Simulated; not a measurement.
## A strain series on AgI (zincblende): isotropic on every length

Zincblende AgI, relaxed with r2SCAN, then strained (isotropic on every length; changes of length per length, axes as in the cell below) with the atoms relaxed again within the symmetry that is left. It is cubic, F-43m (No. 216); a = 6.577 Å in the conventional setting, 35.57 Å³ an atom. Ag is surrounded by 4 I at 2.85 Å; I is surrounded by 4 Ag at 2.85 Å. Spin-unpolarised throughout; all numbers are computed.

```
CELL_PARAMETERS angstrom
0.00000 3.28857 3.28857
3.28857 0.00000 3.28857
3.28857 3.28857 0.00000
ATOMIC_POSITIONS crystal
Ag 0.00000 0.00000 0.00000
I 0.25000 0.25000 0.25000
```

Gaps are the least over each mesh (PBE 6×6×6, r2SCAN 6×6×6, HSE06 4×4×4 when unstrained) and the special points, which keep their unstrained names; stress is the change from the unstrained cell, compression positive.

```csv
strain (%),"gap, PBE (eV)","gap, r2SCAN (eV)","gap, HSE06 (eV)","edges, HSE06","mean stress, r2SCAN (GPa)","energy rise, r2SCAN (meV/atom)"
-5.0,1.346,1.832,2.484,Γ,+6.73,90.6
-1.3,1.339,1.821,2.499,Γ,+1.27,5.2
-0.5,1.340,1.822,2.503,Γ,+0.46,0.7
0.0,1.341,1.823,2.506,Γ,0.00,0.0
+1.0,1.343,1.825,2.512,Γ,-0.80,2.8
+1.44,1.344,1.826,2.514,Γ,-1.11,5.7
+2.3,1.348,1.829,2.520,Γ,-1.66,14.0
+2.65,1.349,1.831,2.522,Γ,-1.85,18.3
```

Between zero and the nearest strains the slope of the HSE06 gap against strain is +0.005 eV per percent for negative and +0.006 for positive strain.

No spin-orbit coupling is included; it can move band edges with weight on the heavy atoms by tenths of an eV.

The meshes of the hybrids are coarse, so their gaps aren't converged to the digits shown.

Wall-clock times with 2 atoms in the input: PBE single point (8 runs), 1.1 to 4 s each; r2SCAN single point (8 runs), 2.4 to 9 s each; HSE06 single point (8 runs), 16 to 99 s each. They ran on 2 to 4 threads of Arm Neoverse N1 (where recorded). Launch command of the longest: `dft run input.yaml --threads 4 --pin off --max-ram 3686MiB --backend cpu --events-out ev --progress --plain --runs-dir out`. This isn't a like-for-like benchmark. Some hosts were shared with other jobs. The program was a development build.
